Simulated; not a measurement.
## What a trial cell of Sc₂Te₃As relaxes into

Method: DFT PBE, scalar-relativistic, plane waves, PAW. Cutoff 420 eV, Γ-centred k mesh, Gaussian smearing, no spin polarisation in the final step.

The start puts Sc₂Te₃As on the sites of a reported ScCo3B2 cell (P6/mmm, No. 191), with As in place of Sc, Sc in place of B, Te in place of Co, at a guessed volume.

```
CELL_PARAMETERS angstrom
6.65328 0.00000 0.00000
-3.32664 5.76191 0.00000
0.00000 0.00000 4.05130
ATOMIC_POSITIONS crystal
Sc 0.33333 0.66667 0.00000
Sc 0.66667 0.33333 0.00000
Te 0.50000 0.00000 0.50000
Te 0.50000 0.50000 0.50000
Te 0.00000 0.50000 0.50000
As 0.00000 0.00000 0.00000
```

Cell and atoms relax at zero pressure; the relaxation can't lower the symmetry of the start. After a coarse first stage the cell is made exact in the group found at 0.06 Å.

Formation energies are uncorrected and refer to the elements' standard structures at the same level.

Task: What does it relax into?

Result: It keeps P6/mmm (No. 191). Conventional cell: a = 7.466 Å, c = 3.814 Å. Around Sc lie 6 Te at 2.88 Å; Te is coordinated by 4 Sc at 2.88 Å; As has 2 As at 3.81 Å, 12 Te at 4.19 Å and 6 Sc at 4.31 Å.

```
Sc Te As
1.0
     7.46611    0.00000    0.00000
    -3.73305    6.46584    0.00000
     0.00000    0.00000    3.81401
Sc Te As
2 3 1
Direct
  0.33333 0.66667 0.00000
  0.66667 0.33333 0.00000
  0.50000 0.00000 0.50000
  0.50000 0.50000 0.50000
  0.00000 0.50000 0.50000
  0.00000 0.00000 0.00000
```

Task: What are its volume, energy, density and gap?

Result: The volume per atom is 30.7 Å³ and the density is 4.9 g/cm³. The energy over the elements is -0.35 eV/atom and the gap on the 6×6×10 mesh is 0 eV (a metal).

The final run used a 6×6×10 mesh on its 6-atom cell and 0.10 eV smearing. The k mesh leaves about 4 meV/atom of noise in metals. No dispersion correction is applied, so the spacing between layers, chains or molecules is poorly fixed, and with it the volume and density. Spin–orbit coupling is left out. Symmetry constrained the relaxation, so the result can be a saddle point. The steps took about 2.5 core-minutes in all.